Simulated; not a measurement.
# Calculated ¹⁴N nuclear quadrupole resonance for K2HS2NO6

Cell: an entry of the Crystallography Open Database (COD) whose atoms were relaxed with PBE, the cell held.

Space group C2/c (No. 15); a = 12.4300, b = 7.4580, c = 7.1750 Å, β = 91.18°.

| site | Wyckoff | site symmetry | x | y | z |
| --- | --- | --- | --- | --- | --- |
| K | 8f | 1 | 0.8453 | 0.1374 | 0.6343 |
| H | 4e | 2 | 0.5000 | 0.9422 | 0.7500 |
| S | 8f | 1 | 0.3988 | 0.1761 | 0.6311 |
| N | 4e | 2 | 0.5000 | 0.0786 | 0.7500 |
| O13 | 8f | 1 | 0.3304 | 0.0235 | 0.5800 |
| O17 | 8f | 1 | 0.4443 | 0.2722 | 0.4710 |
| O21 | 8f | 1 | 0.3487 | 0.3024 | 0.7609 |

One atom of each set is listed; the run and its k-mesh use a cell of 24 atoms with edges of 7.25, 7.25, 7.18 Å.

All values are calculated (DFT, r2SCAN, plane waves and PAW, scalar-relativistic, 500 eV cutoff, Γ-centred 3×3×3 k-points, Fermi–Dirac smearing 0.02 eV), not measured.

¹⁴N: I = 1, Q = 20.44 mb (year-2017 value). Static lattice, zero field.

(1) The simulated lines lie at 0.810, 4.28, 5.09 MHz. What are |C_Q|, η and |V_zz| at N?

## Answers

(1) For I = 1 the lines are ν± = (3/4)|C_Q|(1 ± η/3) and ν₀ = |C_Q|η/2. Here |C_Q| = 6.25 MHz, η = 0.26 and |V_zz| = 12.65 × 10²¹ V/m². The calculation gives V_zz negative; the lines don't show the sign. The site has 1 H at 1.02 Å, 2 S at 1.67 Å.

At N V_zz stands upright on the plane through its three neighbours (within 2°).

The largest force is 0.8 eV/Å, so the atoms aren't at the calculated equilibrium and relaxing them would move these values.

Hardware: 1 thread of Arm Neoverse N1 (aarch64; 8 cores open to the job, memory cap 3.0 GiB, no GPU), a shared host with a load of 0.3 a core. Wall time 2 min, CPU time 2 min, peak memory 1.4 GiB.
